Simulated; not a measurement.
These are results of an electronic-structure code, DFT PBE, scalar-relativistic, plane waves, PAW, and for the lanthanide a 4f-in-core norm-conserving potential, not measurements. Several structures of DyGe3P were relaxed, and the powder pattern of one of them was computed from 10° to 70° in 2θ (λ = 1.5406 Å; lines under 1 % are left out).

Cu Kα1 powder pattern (kinematic, no thermal factors).
2θ (°) (relative intensity): 12.65 (25), 22.25 (4), 25.45 (17), 25.67 (100), 31.66 (9), 34.05 (13), 34.22 (76), 38.59 (19), 41.05 (76), 44.99 (23), 45.39 (43), 47.31 (4), 50.74 (3), 51.11 (1), 52.28 (3), 52.75 (9), 52.87 (28), 57.49 (11), 57.94 (6), 61.06 (19), 62.42 (8), 65.83 (15), 66.14 (14), 66.83 (2), 67.65 (1)

Question: Which structure gives it?
A. Space group P4mm (No. 99), tetragonal, a = 3.993 Å, c = 6.994 Å. Dy has 4 P at 2.91 Å and 4 Ge at 3.06 Å; Ge on a site of symmetry 4mm is surrounded by 1 P at 2.31 Å and 4 Ge at 2.61 Å; P has 1 Ge at 2.31 Å and 4 Dy at 2.91 Å; 1 more site not described.
B. Space group Pm-3m (No. 221), cubic, a = 4.822 Å. Around Dy lie 12 Ge at 3.41 Å; around Ge lie 2 P at 2.41 Å, 4 Dy at 3.41 Å and 8 Ge at 3.41 Å; P has 6 Ge at 2.41 Å.
C. Space group P4/mmm (No. 123), tetragonal, a = 3.796 Å, c = 7.502 Å. Around Dy lie 8 Ge at 3.01 Å; around Ge on a site of symmetry 4mm lie 1 P at 2.39 Å, 1 Ge at 2.72 Å and 4 Dy at 3.01 Å; around P lie 2 Ge at 2.39 Å and 4 Ge at 2.68 Å; 1 more site not described.

Answer: A. Its strongest line, at 2θ = 25.67°, has d = λ/(2 sin θ) = 3.468 Å and is the (1 0 1) reflection of the conventional P4mm cell with a = 3.993 Å, c = 6.994 Å. The others have their strongest lines at 32.1° (B); 33.6° (C).

The cells needn't be stable.

The lanthanide is trivalent by construction, without f bands, f moments or other valences.
